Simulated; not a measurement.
The elements of this relaxed trial crystal are hidden behind letters.

```
lattice vectors (Å)
   3.2941    0.0000    0.0000
   0.0000    3.2941    0.0000
   0.0000    0.0000    9.3975
fractional positions
X 0.0000 0.0000 0.0000
Z 0.5000 0.5000 0.2641
Z 0.0000 0.0000 0.5000
Z 0.5000 0.5000 0.7359
Q 0.5000 0.0000 0.1474
Q 0.0000 0.5000 0.3822
Q 0.5000 0.0000 0.6178
Q 0.0000 0.5000 0.8526
```

Level of theory: DFT PBE, scalar-relativistic, plane waves, PAW. Plane waves to 420 eV, an 8×8×4 mesh through Γ for the 8-atom cell and 0.02 eV Gaussian smearing; no spin polarisation.

| Item | Value |
| --- | --- |
| Space group | P-4m2 (No. 115) |
| Conventional cell | a = 3.294 Å, c = 9.398 Å |
| Volume per atom | 12.75 Å³ |
| Density | 6.19 g/cm³ |
| Formation energy | −0.262 eV/atom |
| Gap on the 8×8×4 mesh of the 8-atom cell | 0.74 eV |

Energies are uncorrected and count from the elements' standard states at the same level.

Q: X is a p-block element of period 5, Z is a p-block element of period 4 and Q is a p-block element of period 2. Which elements are they?

A: X = In, Z = Ga, Q = N, so the formula is InGa3N4. Density times volume gives a mean mass of 6.19 × 12.75/1.6605 = 47.5 u per atom, and this set has 47.5 u. In is surrounded by 4 N at 2.15 Å; Ga on a site of symmetry 2mm is surrounded by 4 N at 1.98–1.99 Å; around N on its first site lie 2 Ga at 1.98 Å and 2 In at 2.15 Å; 2 more sites not described. Other sets within the hints have nearly the same mass, so mass alone doesn't settle it; this one was computed.

Kohn–Sham gaps at this level usually fall short of measured ones. A later test with randomly moved atoms came back to the same energy, though modes that don't fit the test's cell weren't probed.

Wall times with 8 atoms in the input, where recorded: PBE single point, 1.2 s; PBE cell relaxation, 6 s. They ran on 4 threads of Intel Xeon 6975P-C (Granite Rapids). Launch command: `dft run input.yaml --threads 4 --pin off --max-ram 8192MiB --backend cpu --events-out ev --progress --plain --runs-dir out`. The times give a sense of scale, and aren't a controlled comparison. The hosts were shared, and the program was a development build.
